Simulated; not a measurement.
input.yaml

```yaml
crystal:
  lattice:
    - [-1.5864531609, 1.5864531609, 1.5864531609]
    - [1.5864531609, -1.5864531609, 1.5864531609]
    - [1.5864531609, 1.5864531609, -1.5864531609]
  atoms:
    - { symbol: Mo, position: [0.0, 0.0, 0.0] }
hamiltonian:
  xc: revpbe
  pseudopotentials:
    kind: paw_fr
    paw:
      Mo: "pseudopotentials/Mo.paw"
basis:
  ecutwfc: 420
  fft_grid_basis: typed
kpoints:
  mp_grid: { grid: [14, 14, 14], shift: [0, 0, 0] }
magnetization:
  noncollinear: true
  spin_orbit: true
scf:
  occupations: { method: fermi_dirac, width: 0.1 }
```

and its output:

```
Engine: dft, x86_64-unknown-linux-gnu
Pseudopotentials: kind: paw_fr
Pseudopotential: Mo, paw_fr, valence charge 14, recommended cutoff 420 eV (normal) 
Functional definition: revPBE
  parameter kappa = 1.245
  parameter beta = 0.06672455060314922
  exchange = pbe_x(kappa = kappa, mu = beta*pi^2/3)
  correlation = pbe_c(beta = beta)
non-collinear run that drives no moment, with spin-orbit: no starting moment large enough to seed its density (crystal.atoms[].spin), no starting occupations that ask for one, no magnetisation constraint and no magnetic field, so the semilocal B_xc is pinned to zero
Crystal: 1 atoms, lattice volume = 15.971 Å³
Basis set: ecut = 420 eV, 321 PW (Γ)
Bands: 22, of which v1, the nominal top of the filled ones, is band 14 counted from 1 (13 counted from 0)
Symmetry: 48 space group operations + 48 with time reversal
Magnetic group: BNS 229.141 (UNI 1643), of the structure as read, at distance tolerance 2.5e-5 Å
k-points: 104 of 2744
Projection manifold: j_resolved (fully-relativistic pseudo-atomic orbitals)
Non-local potential: Mo, projectors of the file, l = 0: 3, l = 1: 4, l = 2: 4, l = 3: 2
PAW form: soft (Blöchl's): semilocal exchange-correlation on the pseudo side does not see the compensation charge
PAW frozen core: Mo, regenerated for the run's functional, and the local potential with it (the file was generated under x = pbe(κ = 0.804, μ = 0.2195149727645171), c = pbe(β = 0.06672455060314922))
PAW one-centre angular grid: Mo, 590 points (default); XC on 64 Gauss nodes
Initial density: superposition of atomic densities (chi_scale 0.1, normalization cell)
Initial wavefunctions: pseudopotential atomic-orbital guess
Functional: x = revpbe(κ = 1.245, μ = 0.2195149727645171), c = pbe(β = 0.06672455060314922)
SCF iter   1: F=—  HF=-4962.796058 eV  |F-HF|=—  |Δ(HF+E_count)|=         —  Δρ=1.05e-1  dr2=1.78e0  dr2_m=0.00e0 (ungated)  ethr=3.10e-3  |M|=0.00e0 ∫|m|=0.00e0 μB  |m|>n=0.0e0 m-floor=0.0e0 τ_xc=0.0e0  β_m=0.30  ⟨swp⟩=7.1  Hψ=6238  notcnv=0  defer=4
SCF iter   2: F=—  HF=-4962.293392 eV  |F-HF|=—  |Δ(HF+E_count)|=   5.03e-1  Δρ=5.45e-2  dr2=3.96e-1  dr2_m=0.00e0 (ungated)  ethr=3.10e-3  |M|=0.00e0 ∫|m|=0.00e0 μB  |m|>n=0.0e0 m-floor=0.0e0 τ_xc=0.0e0  β_m=0.43  ⟨swp⟩=2.8  Hψ=2620  notcnv=0  defer=90
SCF iter   3: F=—  HF=-4962.182112 eV  |F-HF|=—  |Δ(HF+E_count)|=   1.11e-1  Δρ=1.60e-2  dr2=1.29e-2  dr2_m=0.00e0 (ungated)  ethr=2.83e-3  |M|=0.00e0 ∫|m|=0.00e0 μB  |m|>n=0.0e0 m-floor=0.0e0 τ_xc=0.0e0  β_m=0.67  ⟨swp⟩=2.7  Hψ=2097  notcnv=0  defer=90
SCF iter   4: F=—  HF=-4962.181576 eV  |F-HF|=—  |Δ(HF+E_count)|=   5.36e-4  Δρ=1.94e-3  dr2=6.42e-4  dr2_m=0.00e0 (ungated)  ethr=9.24e-5  |M|=0.00e0 ∫|m|=0.00e0 μB  |m|>n=0.0e0 m-floor=0.0e0 τ_xc=0.0e0  β_m=0.71  ⟨swp⟩=2.0  Hψ=1980  notcnv=0  defer=86
SCF iter   5: F=—  HF=-4962.181350 eV  |F-HF|=—  |Δ(HF+E_count)|=   2.26e-4  Δρ=1.42e-4  dr2=1.27e-6  dr2_m=0.00e0 (ungated)  ethr=4.58e-6  |M|=0.00e0 ∫|m|=0.00e0 μB  |m|>n=0.0e0 m-floor=0.0e0 τ_xc=0.0e0  β_m=0.86  ⟨swp⟩=2.5  Hψ=1838  notcnv=0  defer=86
SCF iter   6: F=—  HF=-4962.181350 eV  |F-HF|=—  |Δ(HF+E_count)|=   1.26e-7  Δρ=2.92e-5  dr2=1.37e-7  dr2_m=0.00e0 (ungated)  ethr=7.14e-10  |M|=0.00e0 ∫|m|=0.00e0 μB  |m|>n=0.0e0 m-floor=0.0e0 τ_xc=0.0e0  β_m=0.71  ⟨swp⟩=2.9  Hψ=2665  notcnv=0
SCF iter   7: F=-4962.181350 eV  HF=-4962.181350 eV  |F-HF|=2.07e-9  |Δ(HF+E_count)|=   4.90e-8  Δρ=4.78e-6  dr2=3.18e-9  dr2_m=0.00e0 (ungated)  ethr=7.14e-10  |M|=0.00e0 ∫|m|=0.00e0 μB  |m|>n=0.0e0 m-floor=0.0e0 τ_xc=0.0e0  ⟨swp⟩=2.0  Hψ=2292  notcnv=0
SCF 1 converged in 7 iterations: F = -4962.181350 eV  dr2 = 3.18e-9
SCF converged after 7 iterations
Magnetization: |M| = 0.0000 μB,  M = (+0.0000, +0.0000, +0.0000) μB
Absolute magnetization: 0.0000 μB (∫|m|)
  site 0: m = (+0.0000, +0.0000, +0.0000) μB, |m| = 0.0000 μB  (R = 1.13 Å)
Free energy (F): -4962.181350 eV
Harris-Foulkes:  -4962.181350 eV  (|F-HF|=2.07e-9)
Internal energy: -4962.153705 eV  (E = F + TS)
E sigma→0 (E₀):  -4962.167528 eV
Entropy (-TS):   -0.027645 eV (-27.645 meV/atom)
Fermi energy:    20.658335 eV
--- Per-component energies (eV) ---
  E_band       = -61.454744
  E_kinetic    = 440.044830
  E_local      = -798.198625  (includes V_loc(G=0)·N_el)
  E_nonlocal   = 141.399878
  E_hartree    = 263.563253
  E_xc         = -183.452245
  E_vxc        = -228.752198  (∫ρ·V_xc dr)
  E_paw        = -3206.878790  (= ΣΔE_a)
  E_vpaw       = -143.076856  (= ΣTr[D̂ρ^β])
  E_aug_tail   = 0.000046  (compensation charges beyond the density's cutoff)
  E_ewald      = -1618.566477
  E_core_change = -0.065576  (= ΣΔE_core)
  E_smearing   = -0.027645  (= −TS)
  E_closure    = -0.000000  (closes the sum)
  Σ components = -4962.181350   (vs F -4962.181350, Δ=0.00e0)
```

The run behind this needed 7.4 s of wall time on one thread (processor not recorded). The program was a development build.
